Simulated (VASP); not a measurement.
# BPH₆: self-consistent run

BPH₆, molecule in box, 8 atoms in the cell. PBE; PAW potentials B, P, H (PBE set).

What the run is for: energy.

## Input

INCAR:
```
  GGA = PE
  ISMEAR = 0
  SIGMA = 0.03
  LWAVE = F
  LCHARG = F
  ISIF = 0
  PREC = Accurate
  LASPH = T
  LREAL = F
  ALGO = Normal
  EDIFF = 1E-6
  NELM = 120
  GGA_COMPAT = F
  ENCUT = 580
  EFERMI = MIDGAP
  NELMDL = -8
```

KPOINTS:
```
k-points
0
Gamma
  1 1 1
```

POSCAR:
```
BPH6
1.0
   13.0000000000      0.0000000000      0.0000000000
    0.0000000000     12.0000000000      0.0000000000
    0.0000000000      0.0000000000     13.0000000000
B P H
1 1 6
Direct
    0.4532346200      0.5244750000      0.4288153800
    0.5293884600      0.4904083300      0.5504846200
    0.3657500000      0.5341333300      0.4591153800
    0.4677192300      0.4446916700      0.3738923100
    0.4917423100      0.6100583300      0.3983615400
    0.5282269200      0.5685166700      0.6313384600
    0.6362500000      0.4738500000      0.5412076900
    0.5028730800      0.3934416700      0.6116307700
```

Commands:
```
cat potpaw_PBE.64/B/POTCAR potpaw_PBE.64/P/POTCAR potpaw_PBE.64/H/POTCAR > POTCAR
mpirun -np 1 vasp_gam > vasp.out
```

## Result

- Gap on the mesh (eV): 6.289
- Fermi level (eV): -4.031

Levels at the zone centre (eV from the valence top there):

| 1 | 2 | 3 |
|---|---|---|
| -0.013 | 0.000 | 6.289 |

The largest force is 0.702 eV/A.

VASP 6.6.1 took 254 s on 1 core (Intel Xeon Platinum 8259CL @ 2.50GHz (Skylake/Cascade Lake)), a shared host.
